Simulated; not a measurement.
Level of theory: DFT PBE, scalar-relativistic, plane waves, PAW. Settings: cutoff 420 eV, Γ-centred meshes spaced at most about 0.3 Å⁻¹ (2π included), Gaussian smearing. No spin polarisation.

Temperature and zero-point effects are left out.

Question: Which of these relaxed structures of ScAlN2 is the lowest in energy?
A. Space group P-4m2 (No. 115), tetragonal, a = 3.278 Å, c = 4.680 Å. Around Sc lie 4 N at 2.09 Å; around Al lie 4 N at 1.95 Å; around N lie 2 Al at 1.95 Å and 2 Sc at 2.09 Å.
B. Space group R-3m (No. 166), trigonal, a = 3.055 Å, c = 14.808 Å. Sc has 6 N at 2.21 Å, 6 Al at 3.03 Å and 6 Sc at 3.06 Å; around Al lie 6 N at 2.10 Å and 6 Sc at 3.03 Å; around N lie 3 Al at 2.10 Å and 3 Sc at 2.21 Å.
C. Space group P3m1 (No. 156), trigonal, a = 3.340 Å, c = 5.197 Å. Sc is surrounded by 3 N at 2.03 Å, 1 N at 2.16 Å, 1 N at 3.03 Å and 6 Al at 3.18–3.29 Å; around Al lie 4 N at 1.89–1.99 Å, 6 Sc at 3.18–3.29 Å and 1 N at 3.30 Å; N on its first site has 1 Al at 1.89 Å and 3 Sc at 2.03 Å; N on its second site is surrounded by 3 Al at 1.99 Å and 1 Sc at 2.16 Å.

Answer: B. The next of these, C, lies 51 meV/atom higher. Counting N atoms around Al and Sc (those within 1.25 times the shortest such distance or 1.15 times the sum of covalent radii): B has Sc 6, Al 6; C has Sc 4, Al 4; A has Sc 4, Al 4. All come from invented guesses.

Cells relaxed within their symmetry can be saddle points. Some types were kept out of the candidates beforehand, so the set may lack a known form.
